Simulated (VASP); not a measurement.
Wanted: the native input for a VASP 6.6.1 run.

* Task: relaxation of the atoms
* Functional: PBE
* Dispersion: D3(BJ)
* Potentials or basis: VASP PAW PBE potentials, release 64 (O, C)
* Cutoff: 400 eV
* k mesh: 1 × 1 × 1
* Occupations: gaussian, width 0.01 eV
* Spin: no spin polarisation
* Atoms held fixed (from 0): [0]
* Further INCAR settings: ALGO = Normal; EDIFF = 1e-06; ISYM = 0; IBRION = 2; EDIFFG = -0.03; NSW = 120

The structure of O2C lies in POSCAR:

```
CO2
1.0
   12.1554342666      0.0000000000      0.0000000000
    0.0000000000     12.6554342666      0.0000000000
    0.0000000000      0.0000000000     13.1554342666
O C
2 1
Selective dynamics
Direct
    0.4862752546      0.5649009670      0.4370815809  F F F
    0.5137244403      0.4430003210      0.5629181160  T T T
    0.5000003051      0.5039513278      0.5000003031  T T T
```

One way to write it, as run:

INCAR

```
SYSTEM = CO2
ALGO = Normal
EDIFF = 1E-6
EDIFFG = -0.03
ENCUT = 400
GGA = PE
IBRION = 2
ISIF = 2
ISMEAR = 0
ISYM = 0
IVDW = 12
LASPH = .True.
LCHARG = .False.
LREAL = .False.
LWAVE = .False.
NELM = 80
NSW = 120
PREC = Accurate
SIGMA = 0.01
```

KPOINTS

```
k-points
0
Gamma
  1 1 1
  0 0 0
```

Potentials or basis: VASP PAW PBE potentials, release 64 (O, C).

Run with:

```sh
$ cat potpaw_PBE.64/O/POTCAR potpaw_PBE.64/C/POTCAR > POTCAR
$ mpirun -np 4 vasp_gam > vasp.out
```

It gave:

```json
{"Energy gained by relaxing": "40.1 meV/atom", "Ionic steps": "7", "Gap between the frontier levels": "8.04 eV", "Dispersion energy per atom": "-0.009 eV"}
```

Caveat: the standard files for N, O and F lose accuracy on very short bonds.

Run time: 100 s on 4 MPI ranks on AMD EPYC 9R45 (Zen 5), with other jobs on the host, peak memory 0.38 GiB a rank.
